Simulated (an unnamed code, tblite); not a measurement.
# CsI with GFN2-xTB from a Python script

These are simulated results from tblite 0.8.0, not measurements. The cell was built from a prototype and was relaxed with r2SCAN in plane waves (unnamed code). It may be hypothetical. It is a single sheet, repeated along a and b, with vacuum along c. All runs are without spin polarisation.

In-plane lattice: a = 6.399 Å, b = 6.399 Å, γ = 120.0°; thickness between the outer nuclei 0.00 Å. Around Cs lie 3 I at 3.69 Å; around I lie 3 Cs at 3.69 Å.

tblite solves periodic systems at the zone centre alone, so the script builds a cluster of 2×2×1 conventional cells (8 atoms), which folds in a coarse mesh of k points.

Input script:

```python
import json
from ase import Atoms
from ase.build import make_supercell
from ase.units import Bohr, GPa, Hartree
from tblite.interface import Calculator

atoms = Atoms(['Cs', 'I'],
              cell=[[6.399357, 0.0, 0.0], [-3.199679, 5.542006, 0.0], [0.0, 0.0, 24.6]],
              scaled_positions=[[0.333333, 0.666667, 0.333247], [0.666667, 0.333333, 0.33342]],
              pbc=True)
cluster = make_supercell(atoms, [[2, 0, 0], [0, 2, 0], [0, 0, 1]])
calc = Calculator('GFN2-xTB', cluster.numbers, cluster.positions / Bohr, lattice=cluster.cell[:] / Bohr, periodic=cluster.pbc)
calc.set('temperature', 0.02 / Hartree)
calc.set('max-iter', 150)
res = calc.singlepoint()
levels = res.get('orbital-energies') * Hartree
nv = round(res.get('orbital-occupations').sum() / 2)
cells = len(cluster) // len(atoms)
out = {'energy_per_cell': res.get('energy') * Hartree / cells, 'homo': levels[nv - 1], 'lumo': levels[nv],
       'stress': (-res.get('virial') * Hartree / cluster.get_volume() / GPa).tolist(), 'charges': res.get('charges')[:len(atoms)].tolist(), 'electrons': 2 * nv / cells}
json.dump(out, open('results.json', 'w'))
for key, value in out.items():
    print(key, value)
```

Command: `python run.py`.

The log:

```
------------------------------------------------------------
  cycle        total energy    energy error   density error
------------------------------------------------------------
      1     -16.24745611686  -1.6252254E+01   4.6549849E-01
      2     -16.42339604784  -1.7593993E-01   1.4217989E-01
      3     -16.50491077820  -8.1514730E-02   1.4543057E-01
      4     -16.50136213458   3.5486436E-03   4.2719354E-02
      5     -16.51043884316  -9.0767086E-03   2.4300267E-02
      6     -16.51063459217  -1.9574901E-04   1.7635278E-02
      7     -16.51203832446  -1.4037323E-03   3.9074907E-03
      8     -16.51203279303   5.5314292E-06   2.6682176E-03
      9     -16.51205557366  -2.2780631E-05   1.0566643E-04
     10     -16.51205560456  -3.0895276E-08   1.8861558E-05
------------------------------------------------------------

energy_per_cell -112.3289797778581
homo -10.112333655957325
lumo -4.579782311866876
stress [[-0.0666875668355875, -1.957304372447685e-06, -4.164391574396244e-09], [-1.957304372449281e-06, -0.06668986522930889, 2.3445763848505124e-09], [-4.1643915744100014e-09, 2.3445763848601714e-09, 0.012503498409134386]]
charges [0.5652625080740409, -0.565262668345845]
electrons 8.0
```

The cycle table is in hartree for the whole cluster, and the lines after it are in eV (the energy for one cell). The printed stress is in GPa and positive in compression, and the pressure is its mean diagonal, here averaged over the vacuum too.

GFN2-xTB gives a gap of 5.53 eV. On the same cell, plane-wave PBE (unnamed code, 6×6×1 k points and the special points) gives a gap of 3.88 eV and r2SCAN a gap of 4.65 eV; on shared hosts these took about 16 and 46 core-seconds on the 2-atom cell. Spin-orbit coupling, left out in all these runs, can cut or reorder the gap by tenths of an eV, up to about 1 eV with Pb or Bi. xTB was fitted to molecules, so gaps, charges and pressures of solids can be far off, and the gap also depends on the size of the cluster.

xTB was fitted mostly to molecules, and a small cluster samples few k points, so gaps, pressures and kinks along a curve can be far from a solid's.

Spin-orbit coupling is left out, which matters wherever the heavy atoms make up the band edges.
